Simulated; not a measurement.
Structure: AlIn3N4, ordered on the zincblende lattice (I-42m) with 8 atoms a cell, at its r2SCAN minimum. Space group I-42m (No. 121), tetragonal; a = 4.844 Å, c = 9.614 Å in the conventional setting, 14.10 Å³ an atom. Al has 4 N at 1.90 Å; N has 1 Al at 1.90 Å and 3 In at 2.16–2.18 Å; In has 4 N at 2.16 Å; In has 4 N at 2.18 Å.

4 runs of the program on this cell differ in the functional (and in the settings that go with it). Levels are in eV from each run's valence top; v1 is the last filled band, c1 the first empty one.

Run A, mean stress +4.1 GPa (compression positive):

| point | v2 | v1 | c1 | c2 |
| --- | --- | --- | --- | --- |
| Γ | 0.00 | 0.00 | 0.48 | 3.25 |
| X | -0.43 | -0.26 | 3.56 | 3.77 |
| P | -0.72 | -0.27 | 3.73 | 4.43 |
| N | -0.87 | -0.51 | 3.76 | 3.91 |
| M | -0.92 | -0.92 | 3.27 | 3.33 |
| S | -0.85 | -0.33 | 3.58 | 4.14 |

Run B, mean stress 0.0 GPa (compression positive):

| point | v2 | v1 | c1 | c2 |
| --- | --- | --- | --- | --- |
| Γ | 0.00 | 0.00 | 0.80 | 3.65 |
| X | -0.43 | -0.26 | 4.01 | 4.24 |
| P | -0.74 | -0.26 | 4.17 | 4.91 |
| N | -0.89 | -0.51 | 4.18 | 4.32 |
| M | -0.94 | -0.94 | 3.68 | 3.74 |
| S | -0.87 | -0.33 | 4.00 | 4.57 |

Run C, mean stress -1.2 GPa (compression positive):

| point | v2 | v1 | c1 | c2 |
| --- | --- | --- | --- | --- |
| Γ | 0.00 | 0.00 | 1.48 | 4.25 |
| X | -0.45 | -0.29 | 4.79 | 5.05 |
| P | -0.78 | -0.29 | 4.99 | 5.76 |
| N | -0.96 | -0.53 | 4.96 | 5.16 |
| M | -1.00 | -1.00 | 4.35 | 4.35 |
| S | -0.92 | -0.35 | 4.71 | 5.42 |

Run D, mean stress -1.4 GPa (compression positive):

| point | v2 | v1 | c1 | c2 |
| --- | --- | --- | --- | --- |
| Γ | 0.00 | 0.00 | 2.12 | 4.95 |
| X | -0.46 | -0.30 | 5.51 | 5.77 |
| P | -0.81 | -0.31 | 5.71 | 6.49 |
| N | -0.98 | -0.55 | 5.68 | 5.90 |
| M | -1.03 | -1.03 | 5.05 | 5.05 |
| S | -0.95 | -0.37 | 5.42 | 6.15 |

**Question.** Match the runs to PBE, r2SCAN, HSE06, PBE0.

**Answer.** A is PBE, B is r2SCAN, C is HSE06, D is PBE0. In order of the gap: PBE 0.48, r2SCAN 0.80, HSE06 1.48, PBE0 2.12 eV. The stress vanishes for r2SCAN, which relaxed the cell.

No spin polarisation and no zero-point or thermal motion; the cell was built from a prototype and may be hypothetical.

No spin-orbit coupling is included; it can move band edges with weight on the heavy atoms by tenths of an eV.

The program warns that its thresholds are loose for a hybrid's stress.

The meshes of the hybrids are coarse, so their gaps aren't converged to the digits shown.

Wall time of the runs with 8 atoms in the input: PBE band structure, 19 s on 2 threads; r2SCAN single point, 25 s on 2 threads; r2SCAN relaxation, 41 s on 2 threads; PBE0 single point, 51 s on one NVIDIA H100 GPU, with 2 threads; HSE06 single point, 55 s on one NVIDIA H100 GPU, with 2 threads; PBE relaxation, 75 s on 2 threads. They ran on 2 threads of AMD EPYC 7R13 (Zen 3), plus one NVIDIA H100 GPU for 2 of the runs. Launch command of the longest: `dft run input.yaml --threads 2 --pin off --max-ram 29491MiB --backend cpu --events-out ev --progress --plain --runs-dir out`. The times give a sense of scale, and aren't a controlled comparison. The hosts were shared with other jobs. The program was a development build.
